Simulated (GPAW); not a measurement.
The system is Nb.

```xyz
1
Lattice="2.7196 0.0000 0.0000 0.0000 2.7196 0.0000 0.0000 0.0000 2.7196" Properties=species:S:1:pos:R:3 pbc="T T T"
Nb    1.3598    1.3598    1.3598
```

The cell was built by a generator and needn't be a form met in nature.

* Program: GPAW 26.7.0
* Task: relaxation of cell and atoms
* Functional: r2SCAN
* Potentials or basis: GPAW PAW data sets (gpaw-data 1.2.1)
* Cutoff: 600 eV
* Basis: pw
* k mesh: 8 × 8 × 8
* Occupations: fermi-dirac, width 0.05 eV
* Spin: no spin polarisation

At the start: pressure -3.5 GPa; volume 20.12 Å³/atom.

Question: Where does the relaxation end?

Answer: Over 3 steps the energy falls by 5.5 meV/atom and the volume is 19.60 Å³/atom (-2.6 %); space group Pm-3m (No. 221, to 0.05 Å).

Step by step:
```tsv
step	energy change (eV)	largest force (eV/Å)	pressure (GPa)	volume (Å³)
1	0.0000	0.0000	-3.47	20.12
2	-0.0051	0.0000	-1.01	19.74
3	-0.0055	0.0000	0.03	19.60
```

Final structure:
```yaml
crystal:
  lattice:
    - [2.69608, 0.00000, 0.00000]
    - [0.00000, 2.69608, 0.00000]
    - [0.00000, 0.00000, 2.69608]
  atoms:
    - { symbol: Nb, position: [0.50000, 0.50000, 0.50000] }
```

Caveat: the real-space grid changes only in steps as the cell moves; the PAW data sets were made with another functional, which shifts forces and pressure a little.

Time and hardware: the r2SCAN cell relaxation behind this took 49 s of wall time on one thread of Arm Neoverse V1. The host was shared with other jobs.
